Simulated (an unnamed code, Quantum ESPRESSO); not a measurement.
# The work function of Sr(100), 5 layers, one monolayer of Mg on top sites, level by level, part 2 of 5

Aim: the work function of each face of Sr(100), 5 layers, one monolayer of Mg on top sites, and how it moves with functional, pseudopotentials and boundary condition.

Quantum ESPRESSO 7.5; plane-wave DFT, PBE, GBRV ultrasoft pseudopotentials; geometry and cross-check by the unnamed code with PAW datasets.

So far. Step 2 (Geometry from the unnamed code): The relaxation lowers the energy by 4 meV an atom. Held were the atoms numbered 1, 2 and 3; the forces quoted are those on the free ones.

### 3. Self-consistent run

A dipole correction (tefield, dipfield, eamp = 0) lets each face keep its own vacuum level; its ramp sits in the vacuum at emaxpos, and symmetry is switched off.

Level of this step: plane-wave DFT, PBE, GBRV ultrasoft pseudopotentials (Quantum ESPRESSO 7.5).

Contents of scf.in:

```
&control
  prefix = 'scf'
  outdir = './out'
  pseudo_dir = './pseudo'
  calculation = 'scf'
  tprnfor = .true.
  tefield = .true.
  dipfield = .true.
/
&system
  ibrav = 0
  nat = 6
  ntyp = 2
  ecutwfc = 40
  ecutrho = 200
  occupations = 'smearing'
  smearing = 'mv'
  degauss = 0.02
  edir = 3
  emaxpos = 0.97
  eopreg = 0.04
  eamp = 0.0
/
&electrons
  conv_thr = 1e-07
  mixing_beta = 0.4
  electron_maxstep = 120
  mixing_mode = 'local-TF'
/
ATOMIC_SPECIES
  Sr  87.6200  sr_pbe_v1.uspp.F.UPF
  Mg  24.3050  mg_pbe_v1.4.uspp.F.UPF
CELL_PARAMETERS angstrom
  4.29920922960000 0.00000000000000 0.00000000000000
  0.00000000000000 4.29920922960000 0.00000000000000
  0.00000000000000 0.00000000000000 31.16000000000000
ATOMIC_POSITIONS crystal
  Sr  0.000000000000 0.000000000000 0.266367137400
  Sr  0.500000000000 0.500000000000 0.363928113000
  Sr  0.000000000000 0.000000000000 0.461489088600
  Sr  0.500000000000 0.500000000000 0.557797253853
  Sr  0.000000000000 0.000000000000 0.654429643864
  Mg  0.000000000000 0.000000000000 0.769028427358
K_POINTS automatic
  6 6 1 0 0 0
```

Command:

```sh
> OMP_NUM_THREADS=1 mpirun -n 4 pw.x -nk 2 -in scf.in > scf.out
```

Log:

```text
Program PWSCF v.7.5 starts
[citation notice left out]

     Parallel version (MPI & OpenMP), running on       4 processor cores
     Number of MPI processes:                 4
     Threads/MPI process:                     1

     MPI processes distributed on     1 nodes
[...]
Current dimensions of program PWSCF are:
     Max number of different atomic species (ntypx) = 10
     Max number of k-points (npk) =  40000
     Max angular momentum in pseudopotentials (lmaxx) =  4
     Presently no symmetry can be used with electric field

     K-points division:     npool     =       2
     R & G space division:  proc/nbgrp/npool/nimage =       2
     Subspace diagonalization in iterative solution of the eigenvalue problem:
     a serial algorithm will be used

     Parallelization info
     --------------------
     sticks:   dense  smooth     PW     G-vecs:    dense   smooth      PW
     Min         524     422    120                92798    66438   10604
     Max         525     423    121                92803    66451   10637
     Sum        1049     845    241               185601   132889   21241

     Using Slab Decomposition

     bravais-lattice index     =            0
     lattice parameter (alat)  =       8.1243  a.u.
     unit-cell volume          =    3886.6122 (a.u.)^3
     number of atoms/cell      =            6
     number of atomic types    =            2
     number of electrons       =        60.00
     number of Kohn-Sham states=           36
     kinetic-energy cutoff     =      40.0000  Ry
     charge density cutoff     =     200.0000  Ry
     scf convergence threshold =      1.0E-07
     mixing beta               =       0.4000
     number of iterations used =            8  local-TF  mixing
     Exchange-correlation=  SLA  PW   PBX  PBC
                           (   1   4   3   4   0   0   0)

     celldm(1)=   8.124328  celldm(2)=   0.000000  celldm(3)=   0.000000
     celldm(4)=   0.000000  celldm(5)=   0.000000  celldm(6)=   0.000000

     crystal axes: (cart. coord. in units of alat)
               a(1) = (   1.000000   0.000000   0.000000 )
               a(2) = (   0.000000   1.000000   0.000000 )
               a(3) = (   0.000000   0.000000   7.247845 )

     reciprocal axes: (cart. coord. in units 2 pi/alat)
               b(1) = (  1.000000  0.000000  0.000000 )
               b(2) = (  0.000000  1.000000  0.000000 )
               b(3) = (  0.000000  0.000000  0.137972 )

     PseudoPot. # 1 for Sr read from file:
     ./pseudo/sr_pbe_v1.uspp.F.UPF
     Pseudo is Ultrasoft + core correction, Zval = 10.0
     Generated by new atomic code, or converted to UPF format
     Using radial grid of  883 points,  6 beta functions with:
                l(1) =   0
                l(2) =   0
                l(3) =   1
                l(4) =   1
                l(5) =   2
                l(6) =   2
     Q(r) pseudized with  6 coefficients,  rinner =    1.400   1.400   1.400
                                                       1.400   1.400

     PseudoPot. # 2 for Mg read from file:
     ./pseudo/mg_pbe_v1.4.uspp.F.UPF
     Pseudo is Ultrasoft, Zval = 10.0
     Generated by new atomic code, or converted to UPF format
     Using radial grid of  821 points,  7 beta functions with:
                l(1) =   0
                l(2) =   0
                l(3) =   0
                l(4) =   1
                l(5) =   1
                l(6) =   2
                l(7) =   2
     Q(r) pseudized with  8 coefficients,  rinner =    1.200   1.200   1.200
                                                       1.200   1.200

     atomic species   valence    mass     pseudopotential
     Sr               10.00    87.62000     Sr( 1.00)
     Mg               10.00    24.30500     Mg( 1.00)

     No symmetry found

   Cartesian axes

     site n.     atom                  positions (alat units)
         1        Sr     tau(   1) = (   0.0000000   0.0000000   1.9305876  )
         2        Sr     tau(   2) = (   0.5000000   0.5000000   2.6376944  )
         3        Sr     tau(   3) = (   0.0000000   0.0000000   3.3448012  )
         4        Sr     tau(   4) = (   0.5000000   0.5000000   4.0428278  )
         5        Sr     tau(   5) = (   0.0000000   0.0000000   4.7432043  )
         6        Mg     tau(   6) = (   0.0000000   0.0000000   5.5737985  )

     number of k points=    20  Marzari-Vanderbilt smearing, width (Ry)=  0.0200
                       cart. coord. in units 2pi/alat
        k(    1) = (   0.0000000   0.0000000   0.0000000), wk =   0.0555556
        k(    2) = (   0.0000000   0.1666667   0.0000000), wk =   0.1111111
        k(    3) = (   0.0000000   0.3333333   0.0000000), wk =   0.1111111
        k(    4) = (   0.0000000  -0.5000000   0.0000000), wk =   0.0555556
        k(    5) = (   0.1666667   0.0000000   0.0000000), wk =   0.1111111
        k(    6) = (   0.1666667   0.1666667   0.0000000), wk =   0.1111111
        k(    7) = (   0.1666667   0.3333333   0.0000000), wk =   0.1111111
        k(    8) = (   0.1666667  -0.5000000   0.0000000), wk =   0.1111111
        k(    9) = (   0.1666667  -0.3333333   0.0000000), wk =   0.1111111
        k(   10) = (   0.1666667  -0.1666667   0.0000000), wk =   0.1111111
[...]
k(   20) = (  -0.5000000  -0.5000000   0.0000000), wk =   0.0555556

     Dense  grid:   185601 G-vectors     FFT dimensions: (  40,  40, 270)

     Smooth grid:   132889 G-vectors     FFT dimensions: (  36,  36, 240)

     Initial potential from superposition of free atoms

     starting charge      59.5315, renormalised to      60.0000

     negative rho (up, down):  3.135E-01 0.000E+00

     Adding external electric field

     Computed dipole along edir(3) :
        Dipole                4.0636 Ry au,         10.3286 Debye
        Dipole field          0.0131 Ry au,

        Potential amp.       -1.4854 Ry
        Total length         56.5285 bohr

     Starting wfcs are   70 randomized atomic wfcs

     Self-consistent Calculation

     iteration #  1     ecut=    40.00 Ry     beta= 0.40
     Davidson diagonalization with overlap
     ethr =  1.00E-02,  avg # of iterations =  9.6

     negative rho (up, down):  4.336E-01 0.000E+00

     Adding external electric field

     Computed dipole along edir(3) :
[...]
Dipole               -0.1166 Ry au,         -0.2963 Debye
[...]
total energy              =    -475.91974117 Ry
     estimated scf accuracy    <       0.00003314 Ry

     iteration # 40     ecut=    40.00 Ry     beta= 0.40
[...]
negative rho (up, down):  3.248E-01 0.000E+00

[...]
Dipole               -0.1167 Ry au,         -0.2965 Debye
[...]
total energy              =    -475.91975089 Ry
     estimated scf accuracy    <       0.00000931 Ry

     iteration # 41     ecut=    40.00 Ry     beta= 0.40
[...]
negative rho (up, down):  3.248E-01 0.000E+00

[...]
Dipole               -0.1166 Ry au,         -0.2963 Debye
[...]
total energy              =    -475.91975853 Ry
     estimated scf accuracy    <       0.00000492 Ry

     iteration # 42     ecut=    40.00 Ry     beta= 0.40
[...]
negative rho (up, down):  3.248E-01 0.000E+00

[...]
Dipole               -0.1163 Ry au,         -0.2956 Debye
[...]
total energy              =    -475.91975893 Ry
     estimated scf accuracy    <       0.00000419 Ry

     iteration # 43     ecut=    40.00 Ry     beta= 0.40
[...]
negative rho (up, down):  3.248E-01 0.000E+00

[...]
Dipole               -0.1162 Ry au,         -0.2954 Debye
[...]
total energy              =    -475.91975897 Ry
     estimated scf accuracy    <       0.00000227 Ry

     iteration # 44     ecut=    40.00 Ry     beta= 0.40
[...]
negative rho (up, down):  3.248E-01 0.000E+00

[...]
Dipole               -0.1163 Ry au,         -0.2956 Debye
[...]
total energy              =    -475.91975890 Ry
     estimated scf accuracy    <       0.00000143 Ry

     iteration # 45     ecut=    40.00 Ry     beta= 0.40
[...]
negative rho (up, down):  3.248E-01 0.000E+00

[...]
Dipole               -0.1163 Ry au,         -0.2956 Debye
[...]
total energy              =    -475.91975892 Ry
     estimated scf accuracy    <       0.00000017 Ry

     iteration # 46     ecut=    40.00 Ry     beta= 0.40
[...]
negative rho (up, down):  3.248E-01 0.000E+00

[...]
Dipole               -0.1163 Ry au,         -0.2955 Debye
[...]
total energy              =    -475.91975893 Ry
     estimated scf accuracy    <       0.00000028 Ry

     iteration # 47     ecut=    40.00 Ry     beta= 0.40
[...]
negative rho (up, down):  3.248E-01 0.000E+00

[...]
Dipole               -0.1177 Ry au,         -0.2992 Debye
[...]
End of self-consistent calculation

          k = 0.0000 0.0000 0.0000 ( 16579 PWs)   bands (ev):

   -75.4603 -42.2374 -42.2219 -42.2219 -35.7580 -35.4958 -35.2210 -35.1836
   -35.1307 -17.7737 -17.6544 -17.6544 -17.4775 -17.4198 -17.4197 -17.2487
   -17.1651 -17.1651 -17.1571 -17.1111 -17.1111 -17.0947 -17.0638 -17.0638
    -2.1007  -1.8541  -1.4635  -0.8410  -0.0661   0.5819   1.7684   1.8366
     1.8437   2.0531   2.4407   2.6692

          k = 0.0000 0.1667 0.0000 ( 16595 PWs)   bands (ev):

   -75.4603 -42.2374 -42.2219 -42.2219 -35.7570 -35.4948 -35.2198 -35.1827
   -35.1298 -17.7712 -17.6783 -17.6524 -17.4749 -17.4441 -17.4176 -17.2437
   -17.2004 -17.1610 -17.1472 -17.1362 -17.1103 -17.0942 -17.0836 -17.0629
    -1.8276  -1.6125  -1.2194  -0.6001   0.1713   0.8301   1.7969   1.8997
     1.9645   2.0229   2.3584   2.6003

          k = 0.0000 0.3333 0.0000 ( 16596 PWs)   bands (ev):

   -75.4603 -42.2373 -42.2221 -42.2219 -35.7550 -35.4927 -35.2173 -35.1808
   -35.1278 -17.7663 -17.7254 -17.6483 -17.4922 -17.4696 -17.4133 -17.2510
   -17.2419 -17.1739 -17.1537 -17.1525 -17.1176 -17.1090 -17.0952 -17.0612
    -1.1139  -0.9286  -0.5471   0.0097   0.6949   1.2288   1.4517   1.5627
     1.8481   2.0052   2.2233   2.3225

          k = 0.0000-0.5000 0.0000 ( 16588 PWs)   bands (ev):

   -75.4603 -42.2373 -42.2221 -42.2218 -35.7539 -35.4917 -35.2161 -35.1799
   -35.1268 -17.7639 -17.7487 -17.6462 -17.5156 -17.4675 -17.4112 -17.2744
   -17.2504 -17.1896 -17.1543 -17.1479 -17.1307 -17.1087 -17.0972 -17.0603
    -0.5269   0.0961   0.1325   0.2280   0.3659   0.6773   1.0662   1.4744
     1.7245   1.7436   2.0621   2.3643

          k = 0.1667 0.0000 0.0000 ( 16595 PWs)   bands (ev):

   -75.4603 -42.2374 -42.2219 -42.2219 -35.7570 -35.4948 -35.2198 -35.1827
   -35.1298 -17.7712 -17.6783 -17.6524 -17.4749 -17.4441 -17.4176 -17.2437
   -17.2004 -17.1610 -17.1472 -17.1362 -17.1103 -17.0942 -17.0836 -17.0629
    -1.8276  -1.6125  -1.2194  -0.6001   0.1713   0.8301   1.7969   1.8997
     1.9645   2.0229   2.3584   2.6003

          k = 0.1667 0.1667 0.0000 ( 16571 PWs)   bands (ev):

   -75.4603 -42.2374 -42.2219 -42.2219 -35.7560 -35.4937 -35.2186 -35.1817
   -35.1288 -17.7687 -17.6768 -17.6753 -17.4721 -17.4425 -17.4408 -17.2382
   -17.2004 -17.1889 -17.1444 -17.1339 -17.1313 -17.0953 -17.0840 -17.0818
    -1.5658  -1.3723  -0.9736  -0.3580   0.4075   1.0572   1.9319   1.9881
     2.0052   2.0900   2.3708   2.4503

[...]
the Fermi energy is     1.4102 ev

!    total energy              =    -475.91975890 Ry
     estimated scf accuracy    <       0.00000003 Ry
     smearing contrib. (-TS)   =      -0.00323948 Ry
     internal energy E=F+TS    =    -475.91651942 Ry

     The total energy is F=E-TS. E is the sum of the following terms:
     one-electron contribution =   -1393.64727633 Ry
     hartree contribution      =     690.52880616 Ry
     xc contribution           =    -107.21340089 Ry
     ewald contribution        =     334.41530682 Ry
     electric field correction =       0.00004481 Ry

     convergence has been achieved in  47 iterations

     negative rho (up, down):  3.248E-01 0.000E+00

     Forces acting on atoms (cartesian axes, Ry/au):

     atom    1 type  1   force =    -0.00000021   -0.00000022    0.00303851
     atom    2 type  1   force =    -0.00000006    0.00000013   -0.00223975
     atom    3 type  1   force =    -0.00000014    0.00000003   -0.00111684
     atom    4 type  1   force =    -0.00000032   -0.00000023    0.00007380
     atom    5 type  1   force =     0.00000006    0.00000021    0.00000301
     atom    6 type  2   force =     0.00000068    0.00000008    0.00024127

     Total force =     0.003945     Total SCF correction =     0.000614
     SCF correction compared to forces is large: reduce conv_thr to get better values

[...]
=------------------------------------------------------------------------------=
   JOB DONE.
=------------------------------------------------------------------------------=
[key lines of the parts left out:]
Dipole field         -0.0004 Ry au,
```

This step gave:

* free energy: -6475.2182 eV
* Fermi energy: 1.410 eV
* dipole along the normal: -0.06229 e·Å

The run needed 47 iterations to bring the estimated error under 1e-07 Ry; the largest force on any atom, held or free, is 0.08 eV/Å.

### 4. Potential by pp.x

plot_num = 11 writes the bare and Hartree potential. It leaves out exchange and correlation, which fade slowly, so it flattens close to the surface.

Contents of pot.in:

```
&inputpp
  prefix = 'scf'
  outdir = './out'
  filplot = 'pot.dat'
  plot_num = 11
/
```

Command:

```sh
> OMP_NUM_THREADS=1 mpirun -n 4 pp.x -in pot.in > pot.out
```

Log:

```text
[banner, memory and clock lines left out]
Program POST-PROC v.7.5 starts

          URL

     ./out/scf.save/

     IMPORTANT: XC functional enforced from input :
     Exchange-correlation= PBE
                           (   1   4   3   4   0   0   0)
     Any further DFT definition will be discarded
     Please, verify this is what you really want

     negative rho (up, down):  3.248E-01 0.000E+00

     Adding external electric field

     Computed dipole along edir(3) :
        Dipole               -0.1177 Ry au,         -0.2992 Debye
        Dipole field         -0.0004 Ry au,

        Potential amp.        0.0430 Ry
        Total length         56.5285 bohr

     Calling punch_plot, plot_num =  11

     Adding external electric field

     Computed dipole along edir(3) :
        Dipole               -0.1177 Ry au,         -0.2992 Debye
        Dipole field         -0.0004 Ry au,

        Potential amp.        0.0430 Ry
        Total length         56.5285 bohr

     Writing data to file  pot.dat
     Message from routine chdens:
     namelist plot not found or invalid, exiting
```

Numbers from this step:

| Property | Result |
| --- | --- |
| work function of the upper face | 3.119 eV |
| slope of the potential above | 9.39e-4 eV/Å |
| upper vacuum line continued to the top atoms, over the Fermi level | 3.114 eV |
| work function of the lower face | 2.508 eV |
| slope of the potential below | -0.001987 eV/Å |
| lower vacuum line continued to the bottom atoms, over the Fermi level | 2.497 eV |

The potential energy, planar mean oscillates, so the rows of the table below give means over windows of 3.06 Å about each position, cut where the curve ends. Its maxima inside the range that stand out by 2 % of the span (Å: eV): 9.8: 0.781, 12.8: 0.705, 15.9: 0.652, 18.9: 0.779, 22.5: 2.52, 30.0: 3.12. Its minima: 8.3: -12.6, 11.3: -12.2, 14.4: -12.2, 17.4: -12.1, 20.4: -12.5, 24.0: -3.97.

Electrostatic potential energy of an electron, with the sawtooth; zero at the Fermi level. Table of potential energy, planar mean by z; means over each step:

z (Å), potential energy, planar mean (eV) and a bar from the least value:
```
     1.53        2.5 ############################
     4.59        2.4 ###########################
     7.65       -3.9 #
    10.71       -4.0 
    13.77       -4.0 
    16.83       -4.0 
    19.89       -4.1 
    22.95        0.1 ##################
    26.01        2.4 ###########################
    29.07        3.1 ##############################
```

Electrostatic potential energy in the ca plane at fractional y = 0.000, with atoms of Sr and Mg within 0.2 Å of it. With pseudopotentials it is smooth inside the atoms' cores, unlike the true potential.

Ten even steps from '0' (-86 eV) to '9' (3 eV), each cell a mean:
```
00168999999999861003899998424799999999999999
44689999999999986347899998777899999999999999
88899999999999998888999999999999999999999999
99999999999999999999999999999999999999999999
99999999999999999999999999999999999999999999
99999999999999999999999999999999999999999999
99999999999999999999999999999999999999999999
88999999999999999889999999999999999999999999
66789999999999987668999999888999999999999999
11379999999999873015899998645899999999999999
00068999999999850002799997302799999999999999
```
Columns run along c (16.0 Å, from fractional 0.45 to 0.97 of the cell; values clipped at the 3rd and 97th percentile), rows up along a (4.3 Å). Atoms in or near the plane, at fractional coordinates: Sr at (0.46, 0.00), Sr at (0.65, 0.00), Mg at (0.77, 0.00).

The vacuum is flat to 2.0 meV/Å, so its level is well defined. Inside the slab the curve depends on the local part of the pseudopotentials; only the vacuum level has a meaning of its own.

### 5. Planar and running averages

A running mean over one period damps the atomic wiggles and leaves the mean of this pseudopotential's potential.

Contents of avg.in:

```
1
pot.dat
1.0
410
3
5.7447674189
```

Command:

```sh
> OMP_NUM_THREADS=1 average.x < avg.in > avg.out
```

Log:

```text
[banner, memory and clock lines left out]
Program AVERAGE v.7.5 starts

          URL

     Reading header from file  pot.dat
     Reading data from file  pot.dat
     Output written to file avg.dat

[...]
```

This step gave:

```
average.x's running mean inside the slab, on the run's own zero                  : -2.600 eV
mean potential by an exact Fourier window inside the slab, on the run's own zero : -2.600 eV
```

The potential energy (planar mean) oscillates, so the rows of the table below give means over windows of 3.04 Å about each position, cut where the curve ends. Its maxima inside the range that stand out by 2 % of the span (Å: eV): 9.8: 0.780, 12.8: 0.713, 15.9: 0.659, 18.8: 0.786, 22.5: 2.52, 30.2: 3.12. Its minima: 8.3: -12.6, 11.3: -12.2, 14.4: -12.3, 17.4: -12.2, 20.4: -12.5, 23.9: -3.97.

Electrostatic potential energy of an electron, with the sawtooth; zero at the Fermi level; window 3.0400 Å. Table of potential energy by z; means over each step:

```
z (Å)  planar mean (eV)  running mean (eV)
 1.52              2.52               2.56
 4.56              2.42               2.30
 7.60             -3.84              -2.79
10.64             -3.98              -4.01
13.68             -4.02              -4.03
16.72             -4.01              -4.05
19.76             -4.10              -3.99
22.80             0.174             -0.442
25.84              2.15               1.80
28.88              3.12               3.07
```

Where the running mean is not flat inside, average.x's window, rounded to the grid, doesn't match the spacings there.

(Part 2 of 5 ends here.)

[Logs are printed without paths, hosts, clocks, repeated set-up lines and the standing remarks that a program may print on its own settings, such as how far it seeks lower states.]

[Hosts, paths, dates, database ids (printed as entryN), source tags and the programs' standing remarks are cut or masked in the printed files.]

[Maps of the electrostatic potential energy from the unnamed code leave out the sawtooth potential of an applied field or a dipole correction, so their vacuum need not be flat; planar profiles and work functions include it.]
